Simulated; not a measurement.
An input (plane waves, PAW) for CeSiO4 in the zircon structure that has something wrong with it:

```yaml
crystal:
  lattice:
    - [-3.5289574254, 3.5289574254, 3.1353148211]
    - [3.5289574254, -3.5289574254, 3.1353148211]
    - [3.5289574254, 3.5289574254, -3.1353148211]
  atoms:
    - { symbol: Si, position: [0.5, 0.5, 0.0] }
    - { symbol: Si, position: [0.25, 0.75, 0.5] }
    - { symbol: Ce, position: [0.75, 0.25, 0.5] }
    - { symbol: Ce, position: [0.0, 0.0, 0.0] }
    - { symbol: O, position: [0.1521653378, 0.3306819595, 0.8214833783] }
    - { symbol: O, position: [0.5978346622, 0.9193180405, 0.6785166217] }
    - { symbol: O, position: [0.2408014188, 0.9193180405, 0.3214833783] }
    - { symbol: O, position: [0.5091985812, 0.3306819595, 0.1785166217] }
    - { symbol: O, position: [0.6693180405, 0.8478346622, 0.1785166217] }
    - { symbol: O, position: [0.0806819595, 0.7591985812, 0.6785166217] }
    - { symbol: O, position: [0.0806819595, 0.4021653378, 0.3214833783] }
    - { symbol: O, position: [0.6693180405, 0.4908014188, 0.8214833783] }
basis:
  ecutwfc: "50 eV"
  ecutrho_ratio: 4
kpoints:
  mp_grid: { grid: [6, 6, 6] }
hamiltonian:
  xc: pbe
scf:
  occupations: { method: gaussian, width: 0.05 }
  max_iter: 80
output:
  forces: true
  stress: true
```

Launched as:
```sh
dft run input.yaml --threads 4 --pin off --max-ram 8192MiB --backend cpu --events-out ev --progress --plain --runs-dir out
```

Q: What is wrong with it?

A: A cutoff far too low. Against the sound input: basis.ecutwfc: 420 → "50 eV" (the cap on iterations is only a precaution).

What the program printed:

```
Warning: basis.ecutwfc = 50 eV is below the records' recommended 420 eV, and the density's cutoff is lower with it unless basis.ecutrho_ratio is high enough to keep the records' density cutoff: compare with a run at a higher cutoff
Warning: basis.ecutrho_ratio = 4 (ecutrho = 200 eV) is below the records' recommended 1680 eV
```

```
SCF iter   1: F=—  HF=-18323.906787 eV  |F-HF|=—  |Δ(HF+E_count)|=         —  Δρ=7.51e-1  dr2=7.04e2
SCF iter   2: F=—  HF=-17865.021460 eV  |F-HF|=—  |Δ(HF+E_count)|=    4.59e2  Δρ=1.05e-1  dr2=2.09e1
SCF iter   3: F=—  HF=-17855.481580 eV  |F-HF|=—  |Δ(HF+E_count)|=    9.54e0  Δρ=2.01e-2  dr2=1.67e0
SCF iter   4: F=—  HF=-17855.235156 eV  |F-HF|=—  |Δ(HF+E_count)|=   2.46e-1  Δρ=1.40e-2  dr2=1.21e0
SCF iter   5: F=—  HF=-17854.914618 eV  |F-HF|=—  |Δ(HF+E_count)|=   3.21e-1  Δρ=4.95e-3  dr2=1.05e-1
SCF iter   6: F=—  HF=-17854.878944 eV  |F-HF|=—  |Δ(HF+E_count)|=   3.57e-2  Δρ=1.22e-3  dr2=7.05e-3
SCF iter   7: F=—  HF=-17854.876590 eV  |F-HF|=—  |Δ(HF+E_count)|=   2.35e-3  Δρ=1.56e-4  dr2=1.13e-4
SCF iter   8: F=—  HF=-17854.855936 eV  |F-HF|=—  |Δ(HF+E_count)|=   2.07e-2  Δρ=3.15e-5  dr2=1.66e-6
SCF iter   9: F=—  HF=-17854.855937 eV  |F-HF|=—  |Δ(HF+E_count)|=   7.84e-8  Δρ=2.06e-5  dr2=9.36e-7
SCF iter  10: F=-17854.855936 eV  HF=-17854.855936 eV  |F-HF|=5.96e-9  |Δ(HF+E_count)|=   1.42e-7  Δρ=2.16e-6  dr2=1.09e-8
```

```
SCF 1 converged in 10 iterations: F = -17854.855936 eV  dr2 = 1.09e-8
SCF converged after 10 iterations
Free energy (F): -17854.855936 eV
E sigma→0 (E₀):  -17854.855692 eV
Entropy (-TS):   -0.000489 eV (-0.041 meV/atom)
Fermi energy:    16.063039 eV
--- Forces (eV/Å), atoms counted from 1 ---
  atom   1  Si     0.00000000     0.00000000     0.00000000
  atom   2  Si     0.00000000     0.00000000     0.00000000
  atom   3  Ce     0.00000000     0.00000000     0.00000000
  atom   4  Ce     0.00000000     0.00000000     0.00000000
  atom   5  O      0.00000000   -15.04784705   -18.62952639
  atom   6  O      0.00000000    15.04784705    18.62952639
  atom   7  O      0.00000000   -15.04784705    18.62952639
  atom   8  O      0.00000000    15.04784705   -18.62952639
  atom   9  O     15.04784705     0.00000000    18.62952639
  atom  10  O     15.04784705     0.00000000   -18.62952639
  atom  11  O    -15.04784705     0.00000000   -18.62952639
  atom  12  O    -15.04784705     0.00000000    18.62952639
--- Stress (GPa, compression-positive) ---
       50.339217       0.000000       0.000000
        0.000000      50.339217       0.000000
        0.000000       0.000000      34.666983
  P = ⅓ Tr σ = 45.1151 GPa (451.151 kbar)
```

The run converged all the same; its pressure of 45 GPa shows the fault against the sound run's. Its energy lies 93720 meV/atom from the sound one. Cost: 0.69 s on 4 threads of Arm Neoverse V1, on a shared host, peak memory 0.3 GiB. The run before the change (PBE, 420 eV, 6×6×6 mesh) gave:

| run | P (GPa) | gap on the mesh (eV) | cell moment (μB) | largest force component (eV/Å) |
| --- | --- | --- | --- | --- |
| sound | 0.0 | 1.50 | – | 0.000 |
| spoiled | 45.1 | metal | – | 18.630 |

The start was a prototype's sites filled with these elements; the Crystallography Open Database holds the compound in this structure.
